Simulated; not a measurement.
# Settings compared: CsYS₂

Run with:

```bash
dft run input.yaml --threads 1 --pin off --max-ram 2560MiB --backend cpu --events-out ev --progress --plain --runs-dir out
```

input.yaml:

```yaml
crystal:
  lattice:
    - [4.091544, 0.0, 0.0]
    - [-2.045772, 3.543388, 0.0]
    - [-2.045772, 1.181129, 7.697593]
  atoms:
    - { symbol: "Y", position: [0.5, 0.5, 0.5] }
    - { symbol: Cs, position: [0.0, 0.0, 0.0] }
    - { symbol: S, position: [0.2309, 0.7691, 0.6927] }
    - { symbol: S, position: [0.7691, 0.2309, 0.3073] }
  symmetry: { tolerance: 0.0003 }
kpoints:
  mp_grid: { grid: [5, 5, 5], shift: [0, 0, 0] }
magnetization:
  spin_polarized: false
scf:
  occupations: { method: fermi_dirac }
hamiltonian:
  pseudopotentials: { kind: paw }
  xc: pbesol
basis:
  ecutwfc: 420
output:
  forces: true
  stress: true
  eigenvalues: true
```

Origin of the cell: a known structure type with other elements, at an estimated volume, so it need not be a known compound.

The smearing width isn't typed, so it takes its default of 0.1 eV.

Output of this run (shortened):

```
Warning: crystal.lattice misses the space group found at crystal.symmetry.tolerance 3.0e-4 in a digit that the deck types, which is why this is a warning: making the lattice exact moves one o […]
Pseudopotentials: kind: paw
Pseudopotential: Y, paw, valence charge 11, recommended cutoff 420 eV (normal), Y.paw
Pseudopotential: Cs, paw, valence charge 9, recommended cutoff 420 eV (normal), Cs.paw
Pseudopotential: S, paw, valence charge 6, recommended cutoff 420 eV (normal), S.paw
Functional definition: PBEsol
  exchange = pbesol_x
  correlation = pbesol_c
Crystal: 4 atoms, lattice volume = 111.599 Å³
Basis set: ecut = 420 eV, 2203 PW (Γ), exchange–correlation on 60×60×108 points (8 copies of the dense FFT grid, shifted against one another)
Bands: 20, of which v1, the nominal top of the filled ones, is band 16 counted from 1 (15 counted from 0)
Symmetry: 12 space group operations
Space group: R-3m (ITA 166), of the structure as read, at distance tolerance 1.4e-3 Å
k-points: 19 of 125
[… 9 lines left out …]
Initial density: superposition of atomic densities (neutral atoms: chi_scale 0, normalization atom), corrected by the library's trained network
Functional: x = pbesol(κ = 0.804, μ = 0.123457), c = pbesol(β = 0.046)
SCF iter   1: F=—  HF=-11158.215501 eV  Δρ=4.23e-3  dr2=3.66e-2
SCF iter   2: F=—  HF=-11158.204465 eV  Δρ=1.50e-3  dr2=3.84e-3
SCF iter   3: F=—  HF=-11158.203878 eV  Δρ=5.35e-4  dr2=3.58e-4
SCF iter   4: F=—  HF=-11158.203927 eV  Δρ=9.80e-5  dr2=1.52e-5
SCF iter   5: F=—  HF=-11158.203897 eV  Δρ=3.07e-5  dr2=1.24e-6
SCF iter   6: F=-11158.203899 eV  HF=-11158.203899 eV  Δρ=5.68e-6  dr2=4.43e-8
SCF 1 converged in 6 iterations: F = -11158.203899 eV  dr2 = 4.43e-8
SCF converged after 6 iterations
Free energy (F): -11158.203899 eV
Harris-Foulkes:  -11158.203899 eV  (|F-HF|=7.92e-8)
Internal energy: -11158.203888 eV  (E = F + TS)
E sigma→0 (E₀):  -11158.203894 eV
Entropy (-TS):   -0.000011 eV (-0.003 meV/atom)
Fermi energy:    7.398839 eV
--- Per-component energies (eV) ---
  E_band       = -152.093890
  E_kinetic    = 662.738156
  E_local      = -1166.627986  (includes V_loc(G=0)·N_el)
  E_nonlocal   = 139.090959
  E_hartree    = 400.852112
  E_xc         = -539.629529
  E_vxc        = -502.988445  (∫ρ·V_xc dr)
  E_paw        = -8925.139435  (= ΣΔE_a)
  E_vpaw       = -86.012981  (= ΣTr[D̂ρ^β])
  E_aug_tail   = 0.000004  (compensation charges beyond the density's cutoff)
  E_ewald      = -1729.905002
  E_core_change = 0.416831  (= ΣΔE_core)
  E_smearing   = -0.000011  (= −TS)
  Σ components = -11158.203899   (vs F -11158.203899, Δ=0.00e0)
--- Forces (eV/Å), atoms counted from 1 ---
  atom   1  Y      0.000000     0.000000     0.000000
  atom   2  Cs     0.000000     0.000000     0.000000
  atom   3  S     -0.000000     0.000000    -0.576461
  atom   4  S      0.000000    -0.000000     0.576461
  max |Σ_I F_I| component: 1.11e-16 eV/Å
--- Stress (GPa, compression-positive) ---
       -1.395369       0.000000       0.000000
       -0.000000      -1.395369      -0.000000
        0.000000      -0.000000       1.072614
  P = ⅓ Tr σ = -0.5727 GPa (-5.727 kbar)
```

The same input was run again with these changes:

1. `scf.occupations.method` fermi_dirac → tetrahedron; `hamiltonian.xc` pbesol → rpbe
2. `scf.lower_state_search` default → "off"; `hamiltonian.hubbard` default → { sites: [{ species: "Y", l: d, u_eff: 4.0 }], double_counting: fll }
3. `scf.eigensolver.kind` default → davidson; `basis.precision` default → f64
4. `scf.eigensolver.kind` default → davidson; `basis.precision` default → f64; `hamiltonian.dispersion` default → d4

```json
{"run": "base", "end": "converged", "SCF iterations": "6", "P (GPa)": "-0.57", "max force component (eV/Å)": "0.576", "moment (μB)": "–", "ΔE(σ→0) (meV/atom)": "0"}
{"run": "1", "end": "converged", "SCF iterations": "7", "P (GPa)": "3.80", "max force component (eV/Å)": "0.501", "moment (μB)": "–", "ΔE(σ→0) (meV/atom)": "–"}
{"run": "2", "end": "converged", "SCF iterations": "8", "P (GPa)": "1.95", "max force component (eV/Å)": "0.227", "moment (μB)": "–", "ΔE(σ→0) (meV/atom)": "–"}
{"run": "3", "end": "converged", "SCF iterations": "8", "P (GPa)": "-0.57", "max force component (eV/Å)": "0.577", "moment (μB)": "–", "ΔE(σ→0) (meV/atom)": "0.00"}
{"run": "4", "end": "converged", "SCF iterations": "8", "P (GPa)": "-1.40", "max force component (eV/Å)": "0.578", "moment (μB)": "–", "ΔE(σ→0) (meV/atom)": "–"}
```

Energies are compared only where functional, datasets, charge and starting cell are the same.

Run 1: forces and stress under tetrahedra may miss the slope of the energy; forces of this functional can be a tenth off on datasets made under PBE.

The base run took 2.3 s on 1 thread of Intel(R) Xeon(R) 6975P-C (Granite Rapids), with other jobs on the host, peak memory 0.42 GiB, from the program's own first density.
